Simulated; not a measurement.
Computed with DFT PBE, scalar-relativistic, plane waves, PAW. Cutoff 420 eV, Γ-centred meshes of about 0.25 Å⁻¹ or finer for metals and 0.3 Å⁻¹ for insulators (2π included), Gaussian smearing. No spin polarisation.

Relaxed structures of MgCd3Se3, with energies over the first row. Coordination counts Se atoms around Cd and Mg (those within 1.25 times the shortest such distance or 1.15 times the sum of covalent radii, 1.27 where that leaves under three; a plus sign parts nearer from farther groups; the shortest distance is added where it exceeds 1.18 times the sum of covalent radii; a slash parts the counts of unlike sites).

```json
{"#": "1", "form": "Pmm2", "sites": "Mg 1d; Cd 1a, 1a, 1d; Se 1b, 1c, 1c", "V (Å³/atom)": "28.1", "coordination": "Mg 4, Cd 2/4", "ΔE (meV/atom)": "0"}
{"#": "2", "form": "R3m", "sites": "Mg 3a; Cd 9b; Se 9b", "V (Å³/atom)": "26.3", "coordination": "Mg 3+3, Cd 3", "ΔE (meV/atom)": "2"}
{"#": "3", "form": "P4/mmm", "sites": "Mg 1d; Cd 2g, 1c; Se 2h, 1b", "V (Å³/atom)": "28.6", "coordination": "Mg 6, Cd 2 from 3.6 Å/5", "ΔE (meV/atom)": "76"}
```

A further structure, relaxed alike:

```cif
data_structure
_symmetry_space_group_name_H-M 'P3m1'
_symmetry_Int_Tables_number 156
_cell_length_a 4.1255
_cell_length_b 4.1255
_cell_length_c 12.8710
_cell_angle_alpha 90.000
_cell_angle_beta 90.000
_cell_angle_gamma 120.000
_cell_volume 189.71
loop_
_atom_site_label
_atom_site_type_symbol
_atom_site_symmetry_multiplicity
_atom_site_Wyckoff_symbol
_atom_site_fract_x
_atom_site_fract_y
_atom_site_fract_z
_atom_site_occupancy
Mg1 Mg 1 a 0.00000 0.00000 0.02717 1
Cd1 Cd 1 a 0.00000 0.00000 0.77258 1
Cd2 Cd 1 b 0.33333 0.66667 0.31265 1
Cd3 Cd 1 a 0.00000 0.00000 0.56117 1
Se1 Se 1 c 0.66667 0.33333 0.88225 1
Se2 Se 1 c 0.66667 0.33333 0.41912 1
Se3 Se 1 b 0.33333 0.66667 0.11306 1
```

Question: Where does it fall in the ranking, and at what energy?

Answer: It is the lowest, 49 meV/atom below row 1, with space group P3m1 (No. 156) and 27.1 Å³/atom. Counting Se atoms around Cd and Mg, this cell has Mg 3+3, Cd 3/4 and row 1 has Mg 4, Cd 2/4. Mg is surrounded by 3 Se at 2.63 Å, 3 Se at 3.03 Å and 1 Cd at 3.28 Å; Cd on its first site has 1 Cd at 2.72 Å, 3 Se at 2.77 Å and 1 Mg at 3.28 Å; Cd on its second site has 1 Se at 2.57 Å and 3 Se at 2.75 Å; around Se on its first site lie 3 Cd at 2.77 Å and 3 Mg at 3.03 Å; 3 more sites not described.

With atoms moved at random, row 2 and the further cell came back. Row 1 and row 3 had no clear such test and can be saddle points. Some candidate types were left out of the draw beforehand, so a known form may be missing.

Run times: 4 of the runs behind this (PBE cell relaxation; inputs of 7 atoms) took 3.4 to 6.7 min of wall time each, on one thread of Intel Xeon Platinum 8259CL (Skylake/Cascade Lake). Launch command: `dft run input.yaml --threads 1 --pin off --max-ram 2560MiB --backend cpu --events-out ev --progress --plain --runs-dir out`. The hosts were shared, and the program was a development build.
